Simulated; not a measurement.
Calculated field gradients at the nuclei for SrTiO3 under strain

The cell is an entry of the Crystallography Open Database (COD), relaxed with PBE at fixed cell and then changed (z stretched by 1 %, ions relaxed).

```
CELL_PARAMETERS angstrom
-2.75550 2.75550 3.93698
2.75550 -2.75550 3.93698
2.75550 2.75550 -3.93698
ATOMIC_POSITIONS crystal
Sr 0.75000 0.25000 0.50000
Sr 0.25000 0.75000 0.50000
Ti 0.00000 0.00000 0.00000
Ti 0.50000 0.50000 0.00000
O 0.25000 0.25000 0.00000
O 0.75000 0.75000 0.00000
O 0.72832 0.22832 0.95665
O 0.22832 0.27168 0.50000
O 0.27168 0.77168 0.04335
O 0.77168 0.72832 0.50000
```

Atom numbers follow the list; atoms alike are taken as one site, whose name carries the number of the first.

Computed with an electronic-structure code: DFT, PBE, plane waves and PAW, scalar-relativistic, 420 eV cutoff, Γ-centred 8×8×8 k-points, Fermi–Dirac smearing 0.02 eV.

C_Q = eQV_zz/h, which is 24.18 MHz for Q = 1 b and V_zz = 10²¹ V/m²; η = (V_xx − V_yy)/V_zz. ν_Q = 3|C_Q|/[2I(2I − 1)].

⁸⁷Sr: I = 9/2, Q = 305.0 mb; ⁴⁹Ti: I = 7/2, Q = 247.0 mb; ¹⁷O: I = 5/2, Q = -25.58 mb. Nuclear quadrupole moments: year-2017 set (Pyykkö).

| site | atoms (order as listed) | first shell | C_Q (MHz) | η | ν_Q (MHz) |
| --- | --- | --- | --- | --- | --- |
| Sr | 1, 2 | 12 O at 2.65–2.89 Å | -9.19 | 0.00 | 0.383 |
| Ti | 3, 4 | 6 O at 1.96–1.97 Å | 4.16 | 0.00 | 0.297 |
| O5 | 5, 6 | 2 Ti at 1.97 Å, angle 180°; also 4 Sr at 2.76 Å | -0.982 | 0.00 | 0.147 |
| O7 | 7, 8, 9, 10 | 2 Ti at 1.96 Å, angle 170°; also 4 Sr at 2.65–2.89 Å | -0.866 | 0.21 | 0.130 |

An axis of threefold or higher order runs through Sr, Ti and O5, so V_zz lies along it and η is zero. At O7 V_zz points along the line of its two bonds (within 1°).

Without spin–orbit coupling (the program notes it for Sr) the gradients can shift by some per cent, and by up to a factor of two, as the program warns.

The relaxation (2 steps) took 4.1 s of wall time (14 s of CPU time) and 0.74 GiB at its peak, on 4 threads of AMD EPYC 9R45 (Zen 5) (x86_64; 16 cores open to the job, memory cap 8.0 GiB, no GPU), a shared host with a load of 0.4 a core.
